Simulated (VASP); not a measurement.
Runs of VASP 6.6.1 on TiI2. Symmetry: Fm-3m, No. 225, cubic system. The conventional cell has a = 7.334 Å, b = 7.334 Å, c = 7.334 Å, α = 90.00°, β = 90.00°, γ = 90.00°. Around Ti (site symmetry m-3m) lie 8 I at 3.18 Å. Around I (site symmetry -43m) lie 4 Ti at 3.18 Å. The cell comes from a database or a generator and needn't be the stable form of this composition.

| level | other keys | gap on the mesh (eV) | pressure (GPa) | relaxed volume (Å³/atom) |
| --- | --- | --- | --- | --- |
| PBE+rVV10 | - | none | 0.0 | 29.40 |
| PBE+MBD-FI | - | none | 0.0 | (a) |
| PBE+TS | - | none | 0.0 | 28.40 |
| PBE | ISIF = 5; NBANDS = 37 | none | -2.8 | - |
| PBE+D3(BJ) | - | none | 0.0 | 28.50 |

Alike in all rows: task relaxation of cell and atoms; potentials or basis VASP PAW PBE potentials, release 64 (Ti_sv, I); no spin polarisation; cell relaxed; k mesh 6 × 6 × 6; cutoff (eV) 600; smearing fermi-dirac 0.05 eV.

Q: Fill in the values left out.

A: (a) 29.02.

Caveats: semilocal functionals often make such compounds metallic where correlation or magnetic order opens a gap, which also shifts bond lengths; pairwise dispersion overbinds metals, which lowers pressure and volume (some runs); atom-pairwise D2, TS and ULG terms overbind metals (some runs); the relaxation stopped at its first step, so nothing moved (some runs).

A k mesh can miss the band edges, and the runs leave out spin-orbit coupling on I.

A gap of «none» marks a metal or a gap under the smearing width.

Timing: 5 timed runs behind this (inputs of 3 atoms) needed 35 s to 2.8 min of wall time each (median 78 s), on one MPI rank of Intel Xeon 6975P-C (Granite Rapids). For example: PBE cell relaxation, 35 s; PBE+D3(BJ) cell relaxation, 46 s. Launch command: `mpirun -np 1 vasp_std > vasp.out`. Each time covers all that its run computed. The hosts were shared with other jobs, which can slow a run.
